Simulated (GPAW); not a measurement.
**H-SiSi-Cl chair monolayer in an electric field**

How does H-SiSi-Cl chair monolayer screen a perpendicular field?

Method: GPAW, PAW setups; layer in a repeated cell with vacuum, relaxation of atoms and in-plane cell, in the first sound run; inputs show where later runs differ, in GPAW 26.7.0.

### 1. Set-up

The cell holds 4 atoms: 1 Cl, 2 Si and 1 H. Cell: a = 3.663 Å, b = 3.663 Å, c = 22.290 Å, α = 90.0°, β = 90.0°, γ = 120.0°. Vacuum lies along c.

### 2. Relaxation

Forces are removed first; all later runs use this geometry.

Input file run.py:

```python
import json
import numpy as np
from ase import Atoms
from ase.filters import FrechetCellFilter
from ase.optimize import BFGS
from gpaw import GPAW, PW

slab = Atoms(
    ['Cl', 'Si', 'Si', 'H'],
    positions=[
        [1.83150, 1.05742, 9.00000],
        [1.83150, 1.05742, 11.13000],
        [-0.00000, 2.11483, 11.87000],
        [-0.00000, 2.11483, 13.29000]],
    cell=[[3.663, 0.0, 0.0], [-1.8315, 3.17225, 0.0], [0.0, 0.0, 22.29]],
    pbc=[True, True, True])

slab.calc = GPAW(mode=PW(600), xc='PBE', kpts={'size': (9, 9, 1), 'gamma': True},
                 occupations={'name': 'fermi-dirac', 'width': 0.05}, nbands='200%',
                 convergence={'density': 1e-05}, maxiter=200,
                 symmetry={'tolerance': 1e-3}, txt='slab.txt')
result = {}
# The in-plane cell is free; stress needs a cell that repeats along all three vectors
path = []
opt = BFGS(FrechetCellFilter(slab, mask=[1, 1, 0, 0, 0, 1]), maxstep=0.2)
opt.attach(lambda: path.append((slab.get_potential_energy(), slab.positions.tolist(), slab.get_forces().tolist())))
result['relaxed'] = bool(opt.run(fmax=0.02, steps=45))
result['path'] = path
result['cell'] = slab.cell.tolist()
print('in-plane lattice', slab.cell.cellpar().round(4)[[0, 1, 5]])
energy = slab.get_potential_energy()
fermi = slab.calc.get_fermi_level()
v = slab.calc.get_electrostatic_potential().mean((0, 1)) - fermi
n = slab.calc.get_pseudo_density().mean((0, 1))
L = slab.cell[2, 2]
z = np.arange(len(v)) * L / len(v)
low, high = slab.positions[:, 2].min(), slab.positions[:, 2].max()
below, above = np.interp([low - 6.8, high + 6.8], z, v)
slopes = [np.interp(x, z, np.gradient(v, z)) for x in (low - 6.8, high + 6.8)]
eps = np.array([[slab.calc.get_eigenvalues(k, s) for k in range(len(slab.calc.get_ibz_k_points()))]
                for s in range(slab.calc.get_number_of_spins())]) - fermi
top, bottom = eps[eps < 0].max(), eps[eps > 0].min()
dipole = slab.get_dipole_moment()[2]
print(f'energy {energy:.4f} eV, Fermi level {fermi:.4f} eV, dipole {dipole:.5f} e A')
print(f'potential 6.8 A off the faces, from the Fermi level: lower {below:.4f} eV, upper {above:.4f} eV')
print(f'slope of the potential there: lower {slopes[0]:.5f}, upper {slopes[1]:.5f} eV/A')
print(f'nearest levels on the mesh: {top:.4f} and {bottom:.4f} eV')
print('magnetic moment', round(slab.get_magnetic_moment(), 3))
result.update(energy=energy, fermi=fermi, dipole=dipole, below=below, above=above, slopes=slopes, edges=[top, bottom],
              z=z.tolist(), v=v.tolist(), n=n.tolist(), positions=slab.positions.tolist(),
              forces=slab.get_forces(apply_constraint=False).tolist(), moments=slab.get_magnetic_moments().tolist())
json.dump(result, open('result.json', 'w'))
```

Launch:

```
OMP_NUM_THREADS=1 OPENBLAS_NUM_THREADS=1 python run.py
```

The log of the run:

```text
Step          Energy          fmax
BFGS:    0      -16.817988        1.740262
BFGS:    1      -16.944015        1.182978
BFGS:    2      -17.071048        0.822155
BFGS:    3      -17.114370        0.769695
BFGS:    4      -17.195137        0.605858
BFGS:    5      -17.208946        0.505072
BFGS:    6      -17.219125        0.400788
BFGS:    7      -17.226795        0.425102
BFGS:    8      -17.235512        0.404540
BFGS:    9      -17.241275        0.244924
BFGS:   10      -17.242594        0.067459
BFGS:   11      -17.242698        0.014895
in-plane lattice [  3.9173   3.9173 120.    ]
energy -17.2427 eV, Fermi level -2.5044 eV, dipole 0.10698 e A
potential 6.8 A off the faces, from the Fermi level: lower 4.7681 eV, upper 4.4816 eV
slope of the potential there: lower 0.06535, upper 0.06544 eV/A
nearest levels on the mesh: -0.9171 and 0.9103 eV
magnetic moment 0.0
```

Run time: 7 min. Hardware: 1 thread of Arm Neoverse V1, shared host; peak memory 0.39 GiB.

Numbers from this step:

```yaml
dipole_along_the_normal: 0.1070 e·Å
levels_nearest_the_fermi_level_on_the_mesh: -0.9171, 0.9103 eV from the Fermi level
```

Electrostatic potential energy of an electron (without an applied field's), less the Fermi level, planar mean against z:

| z (Å) | electrostatic potential energy of an electron (without an applied field's), less the Fermi level, planar mean (eV) |
| --- | --- |
| 0 | 4.62 |
| 1 | 4.69 |
| 2 | 4.75 |
| 3 | 4.82 |
| 4 | 4.88 |
| 5 | 4.95 |
| 6 | 5.01 |
| 7 | 5.05 |
| 8 | 4.24 |
| 9 | -9.87 |
| 10 | 1.72 |
| 11 | -10.6 |
| 12 | -9.56 |
| 13 | 1.99 |
| 14 | 3.71 |
| 15 | 4.13 |
| 16 | 4.21 |
| 17 | 4.28 |
| 18 | 4.34 |
| 19 | 4.41 |
| 20 | 4.47 |
| 21 | 4.54 |
| 22 | 4.60 |

Table of pseudo valence density, planar mean by z:

| z (Å) | pseudo valence density, planar mean (e/Å³) |
| --- | --- |
| 5 | 1.9e-6 |
| 6 | 5.2e-5 |
| 7 | 0.00182 |
| 8 | 0.0650 |
| 9 | 0.336 |
| 10 | 0.151 |
| 11 | 0.225 |
| 12 | 0.212 |
| 13 | 0.115 |
| 14 | 0.0201 |
| 15 | 8.9e-4 |
| 16 | 3.8e-5 |
| 17 | 1.7e-6 |

The relaxation lowered the energy of the cell by 0.425 eV (energies extrapolated to zero smearing; the optimiser's log prints free energies). The largest force left on a free atom is 0.015 eV/Å.

### 3. Plane waves, PBE

With the geometry fixed, the planar mean of the potential gives the vacuum level on each side.

This step: GPAW, PAW setups; slab in vacuum (GPAW 26.7.0).

Edit run.py of step 2 so:

```diff
@@ -3,4 +3,2 @@
 from ase import Atoms
-from ase.filters import FrechetCellFilter
-from ase.optimize import BFGS
 from gpaw import GPAW, PW
@@ -10,22 +8,15 @@
     positions=[
-        [1.83150, 1.05742, 9.00000],
-        [1.83150, 1.05742, 11.13000],
-        [-0.00000, 2.11483, 11.87000],
-        [-0.00000, 2.11483, 13.29000]],
-    cell=[[3.663, 0.0, 0.0], [-1.8315, 3.17225, 0.0], [0.0, 0.0, 22.29]],
-    pbc=[True, True, True])
+        [1.95863, 1.13082, 9.00000],
+        [1.95863, 1.13082, 11.08179],
+        [-0.00000, 2.26163, 11.80338],
+        [-0.00000, 2.26163, 13.31002]],
+    cell=[[3.91726, -0.0, 0.0], [-1.95863, 3.39245, 0.0], [0.0, 0.0, 22.31]],
+    pbc=[True, True, False])
 
-slab.calc = GPAW(mode=PW(600), xc='PBE', kpts={'size': (9, 9, 1), 'gamma': True},
+slab.calc = GPAW(mode=PW(500), xc='PBE', kpts={'size': (9, 9, 1), 'gamma': True},
                  occupations={'name': 'fermi-dirac', 'width': 0.05}, nbands='200%',
                  convergence={'density': 1e-05}, maxiter=200,
+                 poissonsolver={'dipolelayer': 'xy'},
                  symmetry={'tolerance': 1e-3}, txt='slab.txt')
 result = {}
-# The in-plane cell is free; stress needs a cell that repeats along all three vectors
-path = []
-opt = BFGS(FrechetCellFilter(slab, mask=[1, 1, 0, 0, 0, 1]), maxstep=0.2)
-opt.attach(lambda: path.append((slab.get_potential_energy(), slab.positions.tolist(), slab.get_forces().tolist())))
-result['relaxed'] = bool(opt.run(fmax=0.02, steps=45))
-result['path'] = path
-result['cell'] = slab.cell.tolist()
-print('in-plane lattice', slab.cell.cellpar().round(4)[[0, 1, 5]])
 energy = slab.get_potential_energy()
```

The log of the run:

```text
energy -17.2241 eV, Fermi level -2.4972 eV, dipole 0.08480 e A
potential 6.8 A off the faces, from the Fermi level: lower 5.1900 eV, upper 4.0336 eV
slope of the potential there: lower -0.00005, upper 0.00003 eV/A
nearest levels on the mesh: -0.9143 and 0.9108 eV
magnetic moment 0.0
```

Run time: 34 s. Hardware: 1 thread; peak memory 0.25 GiB.

Numbers from this step:

- dipole along the normal: 0.08480 e·Å
- levels nearest the Fermi level on the mesh: -0.9143, 0.9108 eV from the Fermi level
- upper work function: 4.034 eV
- lower work function: 5.190 eV
- upper ionisation energy: 4.948 eV

Table of electrostatic potential energy of an electron (without an applied field's), less the Fermi level, planar mean by z:

| z (Å) | electrostatic potential energy of an electron (without an applied field's), less the Fermi level, planar mean (eV) |
| --- | --- |
| 0.0 | 4.61 |
| 0.5 | 5.19 |
| 1.0 | 5.19 |
| 1.5 | 5.19 |
| 2.0 | 5.19 |
| 2.5 | 5.19 |
| 3.0 | 5.19 |
| 3.5 | 5.19 |
| 4.0 | 5.19 |
| 4.5 | 5.19 |
| 5.0 | 5.19 |
| 5.5 | 5.19 |
| 6.0 | 5.19 |
| 6.5 | 5.18 |
| 7.0 | 5.16 |
| 7.5 | 5.03 |
| 8.0 | 4.23 |
| 8.5 | -0.346 |
| 9.0 | -9.92 |
| 9.5 | -1.10 |
| 10.0 | 1.65 |
| 10.5 | -2.72 |
| 11.0 | -10.9 |
| 11.5 | -12.6 |
| 12.0 | -9.20 |
| 12.5 | -1.08 |
| 13.0 | 1.98 |
| 13.5 | 2.43 |
| 14.0 | 3.68 |
| 14.5 | 3.96 |
| 15.0 | 4.02 |
| 15.5 | 4.03 |
| 16.0 | 4.03 |
| 16.5 | 4.03 |
| 17.0 | 4.03 |
| 17.5 | 4.03 |
| 18.0 | 4.03 |
| 18.5 | 4.03 |
| 19.0 | 4.03 |
| 19.5 | 4.03 |
| 20.0 | 4.03 |
| 20.5 | 4.03 |
| 21.0 | 4.03 |
| 21.5 | 4.03 |
| 22.0 | 4.15 |

Table of pseudo valence density, planar mean by z:

| z (Å) | pseudo valence density, planar mean (e/Å³) |
| --- | --- |
| 5 | 2.7e-6 |
| 6 | 5.4e-5 |
| 7 | 0.00195 |
| 8 | 0.0685 |
| 9 | 0.340 |
| 10 | 0.147 |
| 11 | 0.230 |
| 12 | 0.208 |
| 13 | 0.115 |
| 14 | 0.0191 |
| 15 | 8.5e-4 |
| 16 | 3.6e-5 |
| 17 | 1.7e-6 |

The layer is gapped, so the Fermi level lies somewhere inside the gap, set by smearing and numerics, and these work functions are no property of the material; the band edges below the vacuum level are. The potential is flat to 5.0e-5 eV/Å where it is read, so the vacuum is wide enough.

### 4. Field on

A uniform field along the normal polarises the slab; the atoms stay fixed, so this is the electronic response alone.

Edit run.py of step 3 so:

```diff
@@ -4,2 +4,3 @@
 from gpaw import GPAW, PW
+from gpaw.external import ConstantElectricField
 
@@ -19,2 +20,3 @@
                  poissonsolver={'dipolelayer': 'xy'},
+                 external=ConstantElectricField(-0.2, [0, 0, 1]),
                  symmetry={'tolerance': 1e-3}, txt='slab.txt')
```

The log of the run:

```text
energy -17.2140 eV, Fermi level -2.4746 eV, dipole 0.01661 e A
potential 6.8 A off the faces, from the Fermi level: lower 4.6908 eV, upper 4.4648 eV
slope of the potential there: lower -0.00007, upper 0.00000 eV/A
nearest levels on the mesh: -0.9025 and 0.9139 eV
magnetic moment 0.0
```

Elapsed: 1.8 min, on 1 thread; peak memory 0.37 GiB.

This step gave:

| Quantity | Value |
| --- | --- |
| dipole along the normal | 0.01661 e·Å |
| levels nearest the Fermi level on the mesh | -0.9025, 0.9139 eV from the Fermi level |
| potential below the slab, the applied field's own ramp left out | 4.691 eV from the Fermi level |
| potential above the slab, the applied field's own ramp left out | 4.465 eV from the Fermi level |

The electrostatic potential energy of an electron (without an applied field's), less the Fermi level, planar mean by z:

| z (Å) | electrostatic potential energy of an electron (without an applied field's), less the Fermi level, planar mean (eV) |
| --- | --- |
| 0 | 4.58 |
| 1 | 4.69 |
| 2 | 4.69 |
| 3 | 4.69 |
| 4 | 4.69 |
| 5 | 4.69 |
| 6 | 4.69 |
| 7 | 4.67 |
| 8 | 3.75 |
| 9 | -10.3 |
| 10 | 1.47 |
| 11 | -10.9 |
| 12 | -9.03 |
| 13 | 2.30 |
| 14 | 4.09 |
| 15 | 4.45 |
| 16 | 4.46 |
| 17 | 4.46 |
| 18 | 4.46 |
| 19 | 4.46 |
| 20 | 4.46 |
| 21 | 4.46 |
| 22 | 4.49 |

Force by atom:

| atom | x (eV/Å) | y (eV/Å) | z (eV/Å) | size |
| --- | --- | --- | --- | --- |
| Cl1 | 0.0000 | 0.0000 | 0.0829 | 0.0829 |
| Si2 | 0.0000 | -0.0001 | -0.0845 | 0.0845 |
| Si3 | 0.0000 | 0.0001 | -0.0451 | 0.0451 |
| H4 | 0.0000 | 0.0000 | 0.0473 | 0.0473 |

The dipole is now 0.0166 e Å, against 0.085 in the run without a field.

### 5. Field on

Edit run.py of step 4 so:

```diff
@@ -20,3 +20,3 @@
                  poissonsolver={'dipolelayer': 'xy'},
-                 external=ConstantElectricField(-0.2, [0, 0, 1]),
+                 external=ConstantElectricField(-0.1, [0, 0, 1]),
                  symmetry={'tolerance': 1e-3}, txt='slab.txt')
```

The log of the run:

```text
energy -17.2174 eV, Fermi level -2.4820 eV, dipole 0.05080 e A
potential 6.8 A off the faces, from the Fermi level: lower 4.9366 eV, upper 4.2450 eV
slope of the potential there: lower -0.00006, upper 0.00001 eV/A
nearest levels on the mesh: -0.9120 and 0.9088 eV
magnetic moment 0.0
```

It took 1.8 min on 1 thread; peak memory 0.37 GiB.

This step gave:

| Item | Value |
| --- | --- |
| dipole along the normal | 0.05080 e·Å |
| levels nearest the Fermi level on the mesh | -0.9120, 0.9088 eV from the Fermi level |
| potential below the slab, the applied field's own ramp left out | 4.937 eV from the Fermi level |
| potential above the slab, the applied field's own ramp left out | 4.245 eV from the Fermi level |

Electrostatic potential energy of an electron (without an applied field's), less the Fermi level, planar mean against z:

| z (Å) | electrostatic potential energy of an electron (without an applied field's), less the Fermi level, planar mean (eV) |
| --- | --- |
| 0.0 | 4.59 |
| 0.5 | 4.94 |
| 1.0 | 4.94 |
| 1.5 | 4.94 |
| 2.0 | 4.94 |
| 2.5 | 4.94 |
| 3.0 | 4.94 |
| 3.5 | 4.94 |
| 4.0 | 4.94 |
| 4.5 | 4.94 |
| 5.0 | 4.94 |
| 5.5 | 4.94 |
| 6.0 | 4.94 |
| 6.5 | 4.93 |
| 7.0 | 4.91 |
| 7.5 | 4.78 |
| 8.0 | 3.99 |
| 8.5 | -0.561 |
| 9.0 | -10.1 |
| 9.5 | -1.24 |
| 10.0 | 1.56 |
| 10.5 | -2.77 |
| 11.0 | -10.9 |
| 11.5 | -12.6 |
| 12.0 | -9.12 |
| 12.5 | -0.956 |
| 13.0 | 2.14 |
| 13.5 | 2.62 |
| 14.0 | 3.88 |
| 14.5 | 4.17 |
| 15.0 | 4.23 |
| 15.5 | 4.24 |
| 16.0 | 4.24 |
| 16.5 | 4.24 |
| 17.0 | 4.24 |
| 17.5 | 4.24 |
| 18.0 | 4.24 |
| 18.5 | 4.24 |
| 19.0 | 4.24 |
| 19.5 | 4.24 |
| 20.0 | 4.25 |
| 20.5 | 4.25 |
| 21.0 | 4.24 |
| 21.5 | 4.25 |
| 22.0 | 4.31 |

The dipole is now 0.0508 e Å, against 0.085 in the run without a field.

### 6. In a field

Edit run.py of step 5 so:

```diff
@@ -20,3 +20,3 @@
                  poissonsolver={'dipolelayer': 'xy'},
-                 external=ConstantElectricField(-0.1, [0, 0, 1]),
+                 external=ConstantElectricField(-0.05, [0, 0, 1]),
                  symmetry={'tolerance': 1e-3}, txt='slab.txt')
```

The log of the run:

```text
energy -17.2203 eV, Fermi level -2.4963 eV, dipole 0.06787 e A
potential 6.8 A off the faces, from the Fermi level: lower 5.0701 eV, upper 4.1460 eV
slope of the potential there: lower -0.00006, upper 0.00002 eV/A
nearest levels on the mesh: -0.9064 and 0.9166 eV
magnetic moment 0.0
```

The job ended after 99 s (1 thread; peak memory 0.37 GiB).

The electrostatic potential energy of an electron (without an applied field's), less the Fermi level, planar mean by z:

| z (Å) | electrostatic potential energy of an electron (without an applied field's), less the Fermi level, planar mean (eV) |
| --- | --- |
| 0.0 | 4.61 |
| 0.5 | 5.07 |
| 1.0 | 5.07 |
| 1.5 | 5.07 |
| 2.0 | 5.07 |
| 2.5 | 5.07 |
| 3.0 | 5.07 |
| 3.5 | 5.07 |
| 4.0 | 5.07 |
| 4.5 | 5.07 |
| 5.0 | 5.07 |
| 5.5 | 5.07 |
| 6.0 | 5.07 |
| 6.5 | 5.07 |
| 7.0 | 5.04 |
| 7.5 | 4.91 |
| 8.0 | 4.11 |
| 8.5 | -0.447 |
| 9.0 | -10.00 |
| 9.5 | -1.16 |
| 10.0 | 1.61 |
| 10.5 | -2.74 |
| 11.0 | -10.9 |
| 11.5 | -12.6 |
| 12.0 | -9.15 |
| 12.5 | -1.01 |
| 13.0 | 2.07 |
| 13.5 | 2.53 |
| 14.0 | 3.79 |
| 14.5 | 4.07 |
| 15.0 | 4.13 |
| 15.5 | 4.14 |
| 16.0 | 4.15 |
| 16.5 | 4.15 |
| 17.0 | 4.15 |
| 17.5 | 4.15 |
| 18.0 | 4.15 |
| 18.5 | 4.15 |
| 19.0 | 4.15 |
| 19.5 | 4.15 |
| 20.0 | 4.15 |
| 20.5 | 4.15 |
| 21.0 | 4.15 |
| 21.5 | 4.15 |
| 22.0 | 4.24 |

### 7. In a field

Edit run.py of step 6 so:

```diff
@@ -20,3 +20,3 @@
                  poissonsolver={'dipolelayer': 'xy'},
-                 external=ConstantElectricField(-0.05, [0, 0, 1]),
+                 external=ConstantElectricField(0.05, [0, 0, 1]),
                  symmetry={'tolerance': 1e-3}, txt='slab.txt')
```

The log of the run:

```text
energy -17.2288 eV, Fermi level -2.5086 eV, dipole 0.10197 e A
potential 6.8 A off the faces, from the Fermi level: lower 5.3204 eV, upper 3.9320 eV
slope of the potential there: lower -0.00005, upper 0.00003 eV/A
nearest levels on the mesh: -0.9120 and 0.9152 eV
magnetic moment 0.0
```

The job ended after 99 s (1 thread; peak memory 0.37 GiB).

Table of electrostatic potential energy of an electron (without an applied field's), less the Fermi level, planar mean by z:

| z (Å) | electrostatic potential energy of an electron (without an applied field's), less the Fermi level, planar mean (eV) |
| --- | --- |
| 0.0 | 4.63 |
| 0.5 | 5.32 |
| 1.0 | 5.32 |
| 1.5 | 5.32 |
| 2.0 | 5.32 |
| 2.5 | 5.32 |
| 3.0 | 5.32 |
| 3.5 | 5.32 |
| 4.0 | 5.32 |
| 4.5 | 5.32 |
| 5.0 | 5.32 |
| 5.5 | 5.32 |
| 6.0 | 5.32 |
| 6.5 | 5.32 |
| 7.0 | 5.29 |
| 7.5 | 5.16 |
| 8.0 | 4.35 |
| 8.5 | -0.235 |
| 9.0 | -9.82 |
| 9.5 | -1.03 |
| 10.0 | 1.70 |
| 10.5 | -2.68 |
| 11.0 | -10.9 |
| 11.5 | -12.6 |
| 12.0 | -9.24 |
| 12.5 | -1.13 |
| 13.0 | 1.91 |
| 13.5 | 2.34 |
| 14.0 | 3.59 |
| 14.5 | 3.86 |
| 15.0 | 3.92 |
| 15.5 | 3.93 |
| 16.0 | 3.93 |
| 16.5 | 3.93 |
| 17.0 | 3.93 |
| 17.5 | 3.93 |
| 18.0 | 3.93 |
| 18.5 | 3.93 |
| 19.0 | 3.93 |
| 19.5 | 3.93 |
| 20.0 | 3.93 |
| 20.5 | 3.93 |
| 21.0 | 3.93 |
| 21.5 | 3.93 |
| 22.0 | 4.07 |

### 8. Field on

Edit run.py of step 7 so:

```diff
@@ -20,3 +20,3 @@
                  poissonsolver={'dipolelayer': 'xy'},
-                 external=ConstantElectricField(0.05, [0, 0, 1]),
+                 external=ConstantElectricField(0.1, [0, 0, 1]),
                  symmetry={'tolerance': 1e-3}, txt='slab.txt')
```

The log of the run:

```text
energy -17.2343 eV, Fermi level -2.5164 eV, dipole 0.11901 e A
potential 6.8 A off the faces, from the Fermi level: lower 5.4473 eV, upper 3.8269 eV
slope of the potential there: lower -0.00004, upper 0.00004 eV/A
nearest levels on the mesh: -0.9133 and 0.9160 eV
magnetic moment 0.0
```

Run time: 1.8 min. Hardware: 1 thread; peak memory 0.37 GiB.

Electrostatic potential energy of an electron (without an applied field's), less the Fermi level, planar mean against z:

z (Å), electrostatic potential energy of an electron (without an applied field's), less the Fermi level, planar mean (eV) and a bar from the least value:
```
        0        4.6 #############################
        1        5.4 ##############################
        2        5.4 ##############################
        3        5.4 ##############################
        4        5.4 ##############################
        5        5.4 ##############################
        6        5.4 ##############################
        7        5.4 ##############################
        8        4.5 ############################
        9       -9.7 ##
       10        1.8 #######################
       11      -10.9 
       12       -9.3 ###
       13        1.8 #######################
       14        3.5 ##########################
       15        3.8 ###########################
       16        3.8 ###########################
       17        3.8 ###########################
       18        3.8 ###########################
       19        3.8 ###########################
       20        3.8 ###########################
       21        3.8 ###########################
       22        4.0 ###########################
```

The dipole is now 0.119 e Å, against 0.085 in the run without a field.

### 9. In a field

Edit run.py of step 8 so:

```diff
@@ -20,3 +20,3 @@
                  poissonsolver={'dipolelayer': 'xy'},
-                 external=ConstantElectricField(0.1, [0, 0, 1]),
+                 external=ConstantElectricField(0.2, [0, 0, 1]),
                  symmetry={'tolerance': 1e-3}, txt='slab.txt')
```

The log of the run:

```text
energy -17.2479 eV, Fermi level -2.5341 eV, dipole 0.15304 e A
potential 6.8 A off the faces, from the Fermi level: lower 5.7030 eV, upper 3.6192 eV
slope of the potential there: lower -0.00003, upper 0.00005 eV/A
nearest levels on the mesh: -0.9143 and 0.9189 eV
magnetic moment 0.0
```

Elapsed: 1.8 min, on 1 thread; peak memory 0.37 GiB.

Table of electrostatic potential energy of an electron (without an applied field's), less the Fermi level, planar mean by z:

| z (Å) | electrostatic potential energy of an electron (without an applied field's), less the Fermi level, planar mean (eV) |
| --- | --- |
| 0 | 4.66 |
| 1 | 5.70 |
| 2 | 5.70 |
| 3 | 5.70 |
| 4 | 5.70 |
| 5 | 5.70 |
| 6 | 5.70 |
| 7 | 5.67 |
| 8 | 4.71 |
| 9 | -9.56 |
| 10 | 1.84 |
| 11 | -10.9 |
| 12 | -9.36 |
| 13 | 1.68 |
| 14 | 3.29 |
| 15 | 3.61 |
| 16 | 3.62 |
| 17 | 3.62 |
| 18 | 3.62 |
| 19 | 3.62 |
| 20 | 3.62 |
| 21 | 3.62 |
| 22 | 3.82 |

The dipole is now 0.153 e Å, against 0.085 in the run without a field.

[end of part 1 of 2]

[Logs are printed without paths, hosts, clocks, repeated set-up lines and the standing remarks that a program may print on its own settings, such as how far it seeks lower states.]

[Hosts, paths, dates, database ids (printed as entryN), source tags and the programs' standing remarks are cut or masked in the printed files.]
